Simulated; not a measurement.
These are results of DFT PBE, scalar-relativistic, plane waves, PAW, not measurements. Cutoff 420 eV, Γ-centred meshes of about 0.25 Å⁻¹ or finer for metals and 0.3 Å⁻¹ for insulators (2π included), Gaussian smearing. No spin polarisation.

Temperature and zero-point effects are left out.

Two relaxed structures of Be₂Re₂Ge₃P₂:

A.

```yaml
crystal:
  lattice:
    - [3.01976, 0.00000, 0.00000]
    - [-1.50988, 2.61519, 0.00000]
    - [0.00000, 0.00000, 16.59941]
  atoms:
    - { symbol: Be, position: [0.33333, 0.66667, 0.60539] }
    - { symbol: Be, position: [0.66667, 0.33333, 0.39461] }
    - { symbol: Re, position: [0.33333, 0.66667, 0.93299] }
    - { symbol: Re, position: [0.66667, 0.33333, 0.06701] }
    - { symbol: Ge, position: [0.33333, 0.66667, 0.29104] }
    - { symbol: Ge, position: [0.66667, 0.33333, 0.70896] }
    - { symbol: Ge, position: [0.00000, 0.00000, 0.50000] }
    - { symbol: P, position: [0.00000, 0.00000, 0.16516] }
    - { symbol: P, position: [0.00000, 0.00000, 0.83484] }
```

B.

```yaml
crystal:
  lattice:
    - [3.30944, 0.00000, 0.00000]
    - [-1.65472, 2.86606, 0.00000]
    - [0.00000, 0.00000, 13.50574]
  atoms:
    - { symbol: Be, position: [0.33333, 0.66667, 0.99923] }
    - { symbol: Be, position: [0.66667, 0.33333, 0.00077] }
    - { symbol: Re, position: [0.00000, 0.00000, 0.11111] }
    - { symbol: Re, position: [0.00000, 0.00000, 0.88889] }
    - { symbol: Ge, position: [0.33333, 0.66667, 0.24513] }
    - { symbol: Ge, position: [0.66667, 0.33333, 0.75487] }
    - { symbol: Ge, position: [0.00000, 0.00000, 0.50000] }
    - { symbol: P, position: [0.33333, 0.66667, 0.61923] }
    - { symbol: P, position: [0.66667, 0.33333, 0.38077] }
```

**Question.** Which is lower in energy, and by how much?

**Answer.** B is lower, by 45 meV/atom. A has space group P-3m1 (No. 164), 14.6 Å³/atom and no gap on its mesh; B has space group P-3m1 (No. 164), 14.2 Å³/atom and no gap. Counting Be, Ge or Re atoms around P (for each partner element, those within 1.25 times its shortest distance or 1.15 times the sum of covalent radii, where it is the nearest in units of that sum or under 1.3; a plus sign parts groups by distance over the sum of covalent radii), A has P 3+3 and B has P 6. Even the lower one lies +0.21 eV/atom against the reference forms of the elements (uncorrected), so neither is stable at this level. In A, around Be lie 6 Ge at 2.45–2.47 Å and 6 Be at 3.02 Å; Re has 3 P at 2.39 Å, 3 Re at 2.83 Å and 6 Re at 3.02 Å; Ge on a site of symmetry 3m is surrounded by 3 Be at 2.45 Å, 3 P at 2.72 Å and 6 Ge at 3.02 Å; P is surrounded by 3 Re at 2.39 Å, 3 Ge at 2.72 Å and 6 P at 3.02 Å; 1 more site not described. In B, around Be lie 3 Be at 1.91 Å and 6 Re at 2.42–2.44 Å; around Re lie 6 Be at 2.42–2.44 Å and 3 Ge at 2.63 Å; Ge on a site of symmetry 3m has 3 Re at 2.63 Å and 3 P at 2.65 Å; P has 6 Ge at 2.50–2.65 Å; 1 more site not described. Both come from trial cells of a structure search.

Spin–orbit coupling, which can matter for Re, is left out. Trial moments fell under 0.15 μB along the way in P-3m1; another start might hold them. With atoms moved at random, B came back. A had no clear such test and can be a saddle point.

Wall time of the runs, where recorded: PBE single point (2 runs, 9 atoms), 11 to 19 s each on one thread; PBE cell relaxation (2 runs, 9 atoms), 92 s to 2.5 min each on one thread; PBE phonon run, 7.5 min on 3 threads. They ran on Arm Neoverse V2. Launch command of the longest: `dft run input.yaml --threads 3 --pin off --max-ram 7680MiB --backend cpu --events-out ev --progress --plain --runs-dir out`. This isn't a like-for-like benchmark. The hosts were shared, and the program was a development build.
